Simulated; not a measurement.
## Ag, omega (AlB2-type): geometry optimisation

Method: DFT, revPBE, plane waves (420 eV) with PAW, scalar-relativistic. The PAW files were generated under PBE, with cores re-solved for the functional.

k-point mesh 8×8×11, Fermi-Dirac smearing 0.1 eV, no spin polarisation. Cell and atoms relax.

Starting structure:

```cif
data_structure
_symmetry_space_group_name_H-M 'P 1'
_symmetry_Int_Tables_number 1
_cell_length_a 4.5850
_cell_length_b 4.5850
_cell_length_c 2.8106
_cell_angle_alpha 90.000
_cell_angle_beta 90.000
_cell_angle_gamma 120.000
_cell_volume 51.17
loop_
_atom_site_label
_atom_site_type_symbol
_atom_site_fract_x
_atom_site_fract_y
_atom_site_fract_z
_atom_site_occupancy
Ag1 Ag 0.00000 0.00000 0.00000 1
Ag2 Ag 0.33333 0.66667 0.50000 1
Ag3 Ag 0.66667 0.33333 0.50000 1
```

Problem. What cell does the relaxation end in?

Solution. P6/mmm with a = 4.777 Å, c = 2.863 Å (c/a = 0.599); 18.86 Å³ per atom against 17.06 at the start (10.6 %).

Problem. How much energy does the relaxation gain?

Solution. 54.0 meV per atom.

Path of the relaxation (the plane waves are chosen anew near the end, which can shift the energy a little):

| step | E − E(final) (meV/atom) | V (Å³/atom) | P (GPa) | max force (eV/Å) |
| --- | --- | --- | --- | --- |
| 0 | 53.99 | 17.057 | 10.15 | 0.000 |
| 1 | 4.06 | 19.386 | -1.83 | 0.000 |
| 2 | 0.81 | 18.985 | -0.43 | 0.000 |
| 3 | 0.58 | 18.876 | -0.01 | 0.000 |
| 4 | 0.00 | 18.876 | -0.05 | 0.000 |
| 5 | -0.01 | 18.862 | 0.00 | 0.000 |
| 6 | 0.00 | 18.862 | 0.00 | 0.000 |

Run time: the revPBE relaxation behind this (3 atoms in its input) took 8.1 s (wall time) on 2 threads (processor not recorded). The program was a development build.
